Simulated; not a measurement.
# AlN: a single-point run

The task is a single-point run on AlN. The structure is shown as the input types it. The cell is built on a prototype (CsCl type) and needn't be the phase found in nature.

Program: an electronic-structure code. Level of theory: density functional or hybrid calculation with the settings of its input, plane waves (as first typed). These are calculated values, not measurements.

5 further runs of the same task are left out: 1 for a known fault of the program, 4 that didn't finish.

**1. The starting structure**

Symmetry: Pm-3m, No. 221, cubic system. Conventional cell: a = 2.585 Å, b = 2.585 Å, c = 2.585 Å, α = 90.00°, β = 90.00°, γ = 90.00°. Al (site symmetry m-3m) has 8 N at 2.24 Å as nearest neighbours. N (site symmetry m-3m) is surrounded by 8 Al at 2.24 Å.

Structure file:

```cif
data_structure
_symmetry_space_group_name_H-M 'P 1'
_symmetry_Int_Tables_number 1
_cell_length_a 2.5855
_cell_length_b 2.5855
_cell_length_c 2.5855
_cell_angle_alpha 90.000
_cell_angle_beta 90.000
_cell_angle_gamma 90.000
_cell_volume 17.28
loop_
_atom_site_label
_atom_site_type_symbol
_atom_site_fract_x
_atom_site_fract_y
_atom_site_fract_z
_atom_site_occupancy
Al1 Al 0.00000 0.00000 0.00000 1
N1 N 0.50000 0.50000 0.50000 1
```

**2. Running it**

File input.yaml:

```yaml
crystal:
  lattice:
    - [2.5854596279, 0.0, 0.0]
    - [0.0, 2.5854596279, 0.0]
    - [0.0, 0.0, 2.5854596279]
  atoms:
    - { symbol: Al, position: [0.0, 0.0, 0.0] }
    - { symbol: "N", position: [0.5, 0.5, 0.5] }
kpoints:
  mp_grid: { grid: [6, 6, 6] }
hamiltonian:
  xc: pbesol
scf:
  occupations: { method: fermi_dirac, width: 0.02 }
  n_extra_bands: 4
  convergence: { dr2_threshold: 0.01 }
  max_iter: 74
output:
  forces: true
  stress: true
  eigenvalues: true
```

The run is started by

```sh
$ dft run input.yaml --threads 4 --pin off --max-ram 3686MiB --backend cpu --events-out ev --progress --plain --runs-dir out
```

**Question.** How will this run end, and is anything wrong with its input?

This run ends as converged, with warnings (force scf threshold loose, stress scf threshold loose). Its log warns: «scf.convergence.dr2_threshold = 1e-2 eV is looser than this run's default, which is 1e-7 eV or tighter. The error in the forces grows as the threshold's square root ...»

The threshold asked is loose, but the program put off the close and ended at dr2 = 5.4e-11, so little accuracy was lost here.

Run again and compare: delete scf.convergence.dr2_threshold (the default then holds).

Time and hardware: of two timed runs behind this (inputs of 2 atoms), the shorter needed 0.22 s of wall time and the longer 0.24 s, on 4 threads (processor not recorded). Among them: PBEsol single point, 0.24 s. The program was a development build.
